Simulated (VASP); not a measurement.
# FePt: magnetic anisotropy

FePt, P4/mmm (no. 123), 2 atoms in the cell. PBEsol, spin-orbit coupling, magnetic anisotropy; PAW potentials Pt, Fe (PBE set).

Method: fixed density (force theorem); Directions run: 2; U: none.

## Input

INCAR.step1:
```
SYSTEM = FePt
PREC     = Accurate       ! precision mode
ENCUT    = 450            ! plane-wave cutoff, eV
EDIFF    = 1E-8           ! SCF threshold, eV
NELM     = 200            ! most SCF steps
ALGO     = Normal         ! electronic algorithm
ISMEAR   = -5             ! smearing method
SIGMA    = 0.1            ! smearing width, eV
LREAL    = .False.        ! projectors in reciprocal space
LASPH    = .True.         ! aspherical terms in the spheres
LMAXMIX  = 4              ! l up to which the mixer works
LORBIT   = 11             ! projections on sites
LWAVE    = .False.        ! write WAVECAR
LCHARG   = .True.         ! write CHGCAR
GGA      = PS             ! functional
GGA_COMPAT= .False.      
ISYM     = 2            
ISPIN    = 2              ! spin polarisation
MAGMOM   = 0 3.5          ! initial moments
NBANDS   = 17             ! bands
```

INCAR.step2, as INCAR.step1 but for:
```
- LCHARG = .True.
- ISYM = 2
- ISPIN = 2
- MAGMOM = 0 3.5
- NBANDS = 17
+ LCHARG = .False.
+ ISYM = -1
+ LSORBIT = .True.
+ LORBMOM = .True.
+ MAGMOM = 0 0 0 0 0 3.5
+ SAXIS = 0 0 1
+ ICHARG = 11
+ NBANDS = 34
```

INCAR.step3, as INCAR.step2 but for:
```
- SAXIS = 0 0 1
+ SAXIS = 1 0 0
```

KPOINTS:
```
k-points
0
Gamma
  18 18 13
```

POSCAR:
```
FePt
1.0
    2.7235000000      0.0000000000      0.0000000000
    0.0000000000      2.7235000000      0.0000000000
    0.0000000000      0.0000000000      3.7200000000
Pt Fe
1 1
Direct
    0.5000000000      0.5000000000      0.5000000000
    0.0000000000      0.0000000000      0.0000000000
```

Commands (each step's output is kept before the next begins):
```
cat potpaw_PBE.64/Pt/POTCAR potpaw_PBE.64/Fe/POTCAR > POTCAR
cp INCAR.step1 INCAR
mpirun -np 8 vasp_std > vasp.out
cp INCAR.step2 INCAR
mpirun -np 8 vasp_ncl > vasp.out
cp INCAR.step3 INCAR
mpirun -np 8 vasp_ncl > vasp.out
```

## Result

- Largest energy difference between the axes (meV per magnetic atom): 2.66
- Spin moment (muB per cell): 3.26

Energy by direction of the moments:

| Axis (Cartesian) | Energy (meV per magnetic atom) | Orbital moments (muB) |
|---|---|---|
| 0.00 0.00 1.00 | 0.000 | 0.049 0.065 |
| 1.00 0.00 0.00 | 2.662 | 0.063 0.063 |

Limits: Only parallel moments were run, and another order may be the real one; the mesh and smearing weren't varied, so small differences aren't settled; the dipole interaction of the moments (shape anisotropy) isn't included.

VASP 6.6.1 took 2112 s on 8 cores (Intel Xeon Platinum 8488C (Sapphire Rapids)), a shared host.
